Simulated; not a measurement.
Energy ranking of ZrH₄ structures

Level of theory: DFT PBE, scalar-relativistic, plane waves, PAW. All cells share a 420 eV cutoff and Γ-centred k meshes spaced at most about 0.3 Å⁻¹ (about 0.25 or finer for metals, 2π included). No spin polarisation.

Energies over the elements count from the elements' standard structures at the same level (H₂ as a molecule), with no fitted energy shifts.

These are static total energies at zero pressure. Larger cells and other orderings weren't all tried, so the list isn't exhaustive. The k mesh leaves some 4 meV/atom of noise in the energy of each metallic cell. With hydrogen, zero-point motion can shift formation energies by some tens of meV/atom.

Invented guesses were relaxed alike, and ends that match in structure were merged. ΔE counts from the first row. Coordination counts H atoms around Zr (those within 1.25 times the shortest such distance or 1.15 times the sum of covalent radii; a plus sign parts nearer from farther groups). The ends were matched against large subsets of the Crystallography Open Database and the Materials Project, so a missing match doesn't prove that a structure is unreported.

```
#                                        reached from  type and space group  atoms  Å³/atom  coordination  ΔE (meV/atom)  gap on mesh (eV)  in databases
1  a relaxed cell, shaken at random and relaxed again       Cmc2_1 (No. 36)     10      7.4         Zr 11              0              0.00      no match
2             SnH4 type (P2_1/m), changed on relaxing         Cmcm (No. 63)     10      7.4         Zr 11              2              0.00      no match
3  a relaxed cell, shaken at random and relaxed again            Pc (No. 7)     10      8.1         Zr 10             39              0.03      no match
4                                         random cell         I4/m (No. 87)      5      6.9         Zr 12             69              0.00      no match
5                                         random cell       P-6m2 (No. 187)      5      8.0         Zr 11             89              0.00      no match
6                                         random cell         R3m (No. 160)      5      6.8       Zr 10+3            102              0.03      no match
7                                      OsO4 type (C2)            C2 (No. 5)      5      6.8         Zr 12            106              0.00      no match
8                                    CrP4 type (C2/c)         C2/c (No. 15)     10      7.0       Zr 10+2            106              0.00      no match
9                                         random cell      P6/mmm (No. 191)      5      7.6         Zr 12            240              0.00      no match
```

The first two are tied within the noise. The first: Space group Cmc2_1 (No. 36), orthorhombic, a = 3.876 Å, b = 11.096 Å, c = 3.462 Å. Zr has 11 H at 2.00–2.14 Å; H on a site of symmetry m is surrounded by 2 Zr at 2.03 Å and 14 H at 2.30–2.67 Å; H on a second site of symmetry m is surrounded by 4 H at 1.98 Å, 3 Zr at 2.00–2.12 Å, 2 H at 2.43 Å and 4 H at 2.63–2.67 Å; H on a site of symmetry 1 is surrounded by 5 H at 1.92–2.08 Å, 3 Zr at 2.00–2.14 Å, 2 H at 2.30–2.34 Å and 1 H at 2.55 Å. Its energy over the elements is −0.29 eV/atom. Whether it is stable depends on the other phases of the system, which aren't compared here. An observed structure of this formula, if there is one, may be missing.

```
CELL_PARAMETERS angstrom
1.93821 -5.54823 0.00000
1.93821 5.54823 0.00000
0.00000 0.00000 3.46210
ATOMIC_POSITIONS crystal
Zr 0.14405 0.85595 0.23561
Zr 0.85595 0.14405 0.73561
H 0.58990 0.41010 0.24833
H 0.95713 0.04287 0.25598
H 0.45017 0.05390 0.75618
H 0.94610 0.54983 0.75618
H 0.05390 0.45017 0.25618
H 0.54983 0.94610 0.25618
H 0.04287 0.95713 0.75598
H 0.41010 0.58990 0.74833
```

The second: Space group Cmcm (No. 63), orthorhombic, a = 3.880 Å, b = 11.121 Å, c = 3.445 Å. Around Zr lie 11 H at 2.01–2.08 Å; around H on a site of symmetry m2m lie 2 Zr at 2.03 Å and 14 H at 2.31–2.64 Å; H on a second site of symmetry m2m has 4 H at 1.97–1.98 Å, 3 Zr at 2.05–2.08 Å, 2 H at 2.44 Å and 4 H at 2.64 Å; around H on a site of symmetry m lie 5 H at 1.92–2.09 Å, 3 Zr at 2.01–2.07 Å, 2 H at 2.31 Å and 1 H at 2.57 Å. Counting H atoms around Zr, the first and the second both have Zr 11. The first is the arrangement of the second in a distorted form. Cells relaxed within their symmetry can be saddle points.

```cif
data_structure
_symmetry_space_group_name_H-M 'Cmcm'
_symmetry_Int_Tables_number 63
_cell_length_a 3.8796
_cell_length_b 11.1215
_cell_length_c 3.4448
_cell_angle_alpha 90.000
_cell_angle_beta 90.000
_cell_angle_gamma 90.000
_cell_volume 148.63
loop_
_atom_site_label
_atom_site_type_symbol
_atom_site_symmetry_multiplicity
_atom_site_Wyckoff_symbol
_atom_site_fract_x
_atom_site_fract_y
_atom_site_fract_z
_atom_site_occupancy
Zr1 Zr 4 c 0.00000 0.35626 0.25000 1
H1 H 4 c 0.50000 0.41032 0.25000 1
H2 H 4 c 0.50000 0.04349 0.25000 1
H3 H 8 g 0.74716 0.30282 0.75000 1
```
